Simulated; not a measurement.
The calculation used DFT PBE, scalar-relativistic, plane waves, PAW. Several structures of Al3Cu2 were relaxed, and the powder pattern of one of them was computed from 10° to 70° in 2θ (λ = 1.5406 Å; lines under 1 % are left out).

Cu Kα1 powder pattern (kinematic, no thermal factors).
| 2θ (°) | relative intensity |
| --- | --- |
| 24.27 | 61 |
| 25.05 | 59 |
| 28.39 | 2 |
| 36.21 | 4 |
| 37.68 | 28 |
| 41.16 | 8 |
| 43.18 | 42 |
| 44.07 | 35 |
| 44.54 | 100 |
| 44.59 | 36 |
| 49.72 | 15 |
| 51.40 | 15 |
| 57.58 | 17 |
| 58.24 | 1 |
| 58.73 | 2 |
| 60.43 | 2 |
| 62.28 | 5 |
| 63.04 | 5 |
| 64.49 | 20 |
| 66.10 | 1 |
| 67.93 | 1 |
| 68.50 | 4 |
| 68.98 | 11 |

Question: Which structure gives it?
A.

Space group P-6m2 (No. 187). a = 2.791 Å, b = 2.791 Å, c = 21.229 Å, α = 90.00°, β = 90.00°, γ = 120.00°
| atom | site | symmetry | x | y | z |
| --- | --- | --- | --- | --- | --- |
| Al | 2h | 3m. | 0.3333 | 0.6667 | 0.6919 |
| Al | 2h | 3m. | 0.3333 | 0.6667 | 0.8859 |
| Al | 1d | -6m2 | 0.3333 | 0.6667 | 0.5000 |
| Al | 1a | -6m2 | 0.0000 | 0.0000 | 0.0000 |
| Cu | 2g | 3m. | 0.0000 | 0.0000 | 0.5957 |
| Cu | 2g | 3m. | 0.0000 | 0.0000 | 0.7874 |

B.

Space group P6_3/mmc (No. 194). a = 2.827 Å, b = 2.827 Å, c = 20.803 Å, α = 90.00°, β = 90.00°, γ = 120.00°
```csv
atom,site,symmetry,x,y,z
Al,4f,3m.,0.3333,0.6667,0.0556
Al,2c,-6m2,0.3333,0.6667,0.2500
Cu,4f,3m.,0.3333,0.6667,0.6533
```

C.

Space group Immm (No. 71). a = 4.061 Å, b = 4.957 Å, c = 7.329 Å, α = 90.00°, β = 90.00°, γ = 90.00°
| atom | site | symmetry | x | y | z |
| --- | --- | --- | --- | --- | --- |
| Al | 4j | mm2 | 0.0000 | 0.5000 | 0.1915 |
| Al | 2a | mmm | 0.0000 | 0.0000 | 0.0000 |
| Cu | 4h | m2m | 0.5000 | 0.2609 | 0.0000 |

D.

Space group P4/mmm (No. 123). a = 2.820 Å, b = 2.820 Å, c = 9.303 Å, α = 90.00°, β = 90.00°, γ = 90.00°
```json
{"atom": "Al", "site": "2g", "symmetry": "4mm", "x": "0.0000", "y": "0.0000", "z": "0.6405"}
{"atom": "Al", "site": "1a", "symmetry": "4/mmm", "x": "0.0000", "y": "0.0000", "z": "0.0000"}
{"atom": "Cu", "site": "2h", "symmetry": "4mm", "x": "0.5000", "y": "0.5000", "z": "0.8159"}
```

Answer: C. Its strongest line, at 2θ = 44.54°, has d = λ/(2 sin θ) = 2.033 Å and is the (1 2 1) reflection of the conventional Immm cell with a = 4.061 Å, b = 4.957 Å, c = 7.329 Å. The others have their strongest lines at 43.0° (A); 42.8° (B); 43.3° (D).

The cells needn't be stable.
